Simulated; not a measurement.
Energy ranking of Sn2TeO3 structures

Theory: DFT PBE, scalar-relativistic, plane waves, PAW. All cells share a 420 eV cutoff and Γ-centred k meshes spaced at most about 0.3 Å⁻¹ (about 0.25 or finer for metals, 2π included). No spin polarisation.

Formation energies are uncorrected and refer to the elements' standard structures at the same level (O₂ as a molecule). The references include grey tin.

Temperature and zero-point effects are left out. Larger cells and other orderings weren't all tried, so the list isn't exhaustive. For metals, differences of a few meV/atom aren't resolved. Weakly bound directions are ill-defined at this level, which has no dispersion term (P-4m2, P4/mmm at 19.7 Å³/atom), and this can change margins and order among such cells. Spin–orbit coupling, which can matter for Te, is left out. The zero gap of P4/mmm at 27.8 Å³/atom may come from the functional, which often closes small gaps. The reference form of Te is held partly by dispersion forces, which this level lacks.

Invented guesses were relaxed alike, and ends that match in structure were merged. ΔE counts from the first row. Coordination counts O or Te atoms around Sn (for each partner element, those within 1.25 times its shortest distance or 1.15 times the sum of covalent radii, where it is the nearest in units of that sum or under 1.3; a plus sign parts groups by distance over the sum of covalent radii). The ends were matched against large subsets of the Crystallography Open Database and the Materials Project, so a missing match doesn't prove that a structure is unreported.

| # | reached from | type and space group | atoms | Å³/atom | coordination | ΔE (meV/atom) | gap on mesh (eV) | in databases |
| --- | --- | --- | --- | --- | --- | --- | --- | --- |
| 1 | Hf2GaSb3 type (P-4m2) | P-4m2 (No. 115) | 6 | 18.2 | Sn 1+4 | 0 | 0.00 | no match |
| 2 | GdCo3B2 type (P6/mmm) | P6/mmm (No. 191) | 6 | 15.5 | Sn 9 | 103 | 0.00 | no match |
| 3 | NaSn2Pd3 type (P6mm) | P6mm (No. 183) | 6 | 18.0 | Sn 3 | 157 | 0.00 | no match |
| 4 | random cell | P4/mmm (No. 123) | 6 | 27.8 | Sn 2+2 | 334 | 0.00 | no match |
| 5 | Pr3MgAl2 type (P4/mmm) | P4/mmm (No. 123) | 6 | 19.7 | Sn 4+4 | 336 | 0.00 | no match |

The lowest: Space group P-4m2 (No. 115), tetragonal, a = 3.371 Å, c = 9.631 Å. Sn is surrounded by 1 O at 2.16 Å and 4 O at 2.46 Å; around Te lie 4 O at 2.38 Å; O on a site of symmetry 2mm has 1 Sn at 2.16 Å, 4 Sn at 2.46 Å and 4 O at 2.84 Å; around O on a site of symmetry -4m2 lie 4 Te at 2.38 Å. Its energy over the elements is −0.74 eV/atom. Whether it is stable depends on the other phases of the system, which aren't compared here. An observed structure of this formula, if there is one, may be missing.

```cif
data_structure
_symmetry_space_group_name_H-M 'P 1'
_symmetry_Int_Tables_number 1
_cell_length_a 3.3713
_cell_length_b 3.3713
_cell_length_c 9.6314
_cell_angle_alpha 90.000
_cell_angle_beta 90.000
_cell_angle_gamma 90.000
_cell_volume 109.47
loop_
_atom_site_label
_atom_site_type_symbol
_atom_site_fract_x
_atom_site_fract_y
_atom_site_fract_z
_atom_site_occupancy
Sn1 Sn 0.50000 0.00000 0.64414 1
Sn2 Sn 0.00000 0.50000 0.35586 1
Te1 Te 0.50000 0.50000 0.00000 1
O1 O 0.50000 0.00000 0.41962 1
O2 O 0.00000 0.50000 0.58038 1
O3 O 0.00000 0.00000 0.00000 1
```

The second: Space group P6/mmm (No. 191), hexagonal, a = 5.888 Å, c = 3.105 Å. Sn is surrounded by 6 O at 2.30 Å, 2 Sn at 3.10 Å, 3 Te at 3.40 Å and 3 Sn at 3.40 Å; Te is surrounded by 2 Te at 3.10 Å, 12 O at 3.33 Å and 6 Sn at 3.40 Å; O has 4 Sn at 2.30 Å, 6 O at 2.94–3.10 Å and 4 Te at 3.33 Å. Counting O or Te atoms around Sn, the first has Sn 1+4 and the second has Sn 9. Cells relaxed within their symmetry can be saddle points. Some structure types and database cells were kept out of the candidates from the start, so a known form may be missing.
